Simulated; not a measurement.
Structure: a 10-atom cell of AlGaO3 built on β-Ga2O3 (relaxed group C2/m), at its r2SCAN minimum. Space group C2/m (No. 12), monoclinic; a = 12.097 Å, b = 2.986 Å, c = 5.701 Å, β = 103.5° in the conventional setting, 10.01 Å³ an atom. Ga has 6 O at 1.93–2.06 Å; Al has 4 O at 1.76–1.79 Å; O has 2 Al at 1.76 Å and 1 Ga at 1.96 Å; O has 1 Al at 1.79 Å and 3 Ga at 2.03–2.06 Å; O has 1 Al at 1.76 Å and 2 Ga at 1.93 Å.

```cif
data_structure
_symmetry_space_group_name_H-M 'C2/m'
_symmetry_Int_Tables_number 12
_cell_length_a 12.0973
_cell_length_b 2.9855
_cell_length_c 5.7014
_cell_angle_alpha 90.000
_cell_angle_beta 103.477
_cell_angle_gamma 90.000
_cell_volume 200.25
loop_
_atom_site_label
_atom_site_type_symbol
_atom_site_symmetry_multiplicity
_atom_site_Wyckoff_symbol
_atom_site_fract_x
_atom_site_fract_y
_atom_site_fract_z
_atom_site_occupancy
Ga1 Ga 4 i 0.34335 0.00000 0.68610 1
Al1 Al 4 i 0.41070 0.50000 0.20644 1
O1 O 4 i 0.00959 0.50000 0.74529 1
O2 O 4 i 0.32821 0.50000 0.43034 1
O3 O 4 i 0.15938 0.00000 0.10049 1
```

4 runs of a plane-wave code on this cell differ in the functional (and in the settings that go with it). Levels are in eV from each run's valence top; v1 is the last filled band, c1 the first empty one.

Run A, mean stress -0.2 GPa (compression positive):

| point | v2 | v1 | c1 | c2 |
| --- | --- | --- | --- | --- |
| Γ | -0.38 | -0.22 | 5.33 | 8.55 |
| C | -0.73 | -0.28 | 7.73 | 8.92 |
| Y₂ | -0.33 | -0.31 | 7.02 | 7.44 |
| M₂ | -0.53 | -0.02 | 7.83 | 8.54 |
| D | -0.98 | -0.75 | 9.11 | 9.24 |
| A | -0.45 | -0.40 | 7.50 | 7.89 |

Run B, mean stress +7.5 GPa (compression positive):

| point | v2 | v1 | c1 | c2 |
| --- | --- | --- | --- | --- |
| Γ | -0.38 | -0.20 | 3.50 | 6.51 |
| C | -0.71 | -0.22 | 5.78 | 6.95 |
| Y₂ | -0.33 | -0.26 | 5.12 | 5.52 |
| M₂ | -0.61 | -0.01 | 5.83 | 6.57 |
| D | -0.92 | -0.71 | 7.02 | 7.13 |
| A | -0.55 | -0.38 | 5.55 | 5.96 |

Run C, mean stress 0.0 GPa (compression positive):

| point | v2 | v1 | c1 | c2 |
| --- | --- | --- | --- | --- |
| Γ | -0.39 | -0.21 | 4.22 | 7.30 |
| C | -0.71 | -0.24 | 6.56 | 7.75 |
| Y₂ | -0.33 | -0.28 | 5.86 | 6.25 |
| M₂ | -0.60 | -0.01 | 6.59 | 7.36 |
| D | -0.93 | -0.73 | 7.85 | 7.96 |
| A | -0.53 | -0.39 | 6.30 | 6.71 |

Run D, mean stress -0.3 GPa (compression positive):

| point | v2 | v1 | c1 | c2 |
| --- | --- | --- | --- | --- |
| Γ | -0.37 | -0.21 | 6.06 | 9.32 |
| C | -0.73 | -0.28 | 8.49 | 9.68 |
| Y₂ | -0.33 | -0.31 | 7.78 | 8.21 |
| M₂ | -0.52 | -0.02 | 8.60 | 9.31 |
| D | -0.99 | -0.75 | 9.88 | 10.01 |
| A | -0.44 | -0.40 | 8.26 | 8.65 |

**Question.** Match the runs to PBE, r2SCAN, HSE06, PBE0.

**Answer.** A is HSE06, B is PBE, C is r2SCAN, D is PBE0. In order of the gap: PBE 3.50, r2SCAN 4.22, HSE06 5.33, PBE0 6.06 eV.

No spin polarisation. The prototype was imposed, so other structures may be more stable.

The program warns that its thresholds are loose for a hybrid's stress.

The meshes of the hybrids are coarse, so their gaps aren't converged to the digits shown.

Wall times with 10 atoms in the input: PBE band structure, 13 s on 2 threads; r2SCAN single point, 25 s on 2 threads; PBE relaxation, 68 s on 2 threads; r2SCAN relaxation, 1.8 min on 2 threads; PBE0 single point, 2.5 min on one NVIDIA H100 GPU, with 2 threads; HSE06 single point, 3.7 min on one NVIDIA H100 GPU, with 2 threads. They ran on 2 threads of AMD EPYC 7R13 (Zen 3), plus one NVIDIA H100 GPU for 2 of the runs. This isn't a like-for-like benchmark. The hosts were shared, and the program was a development build.
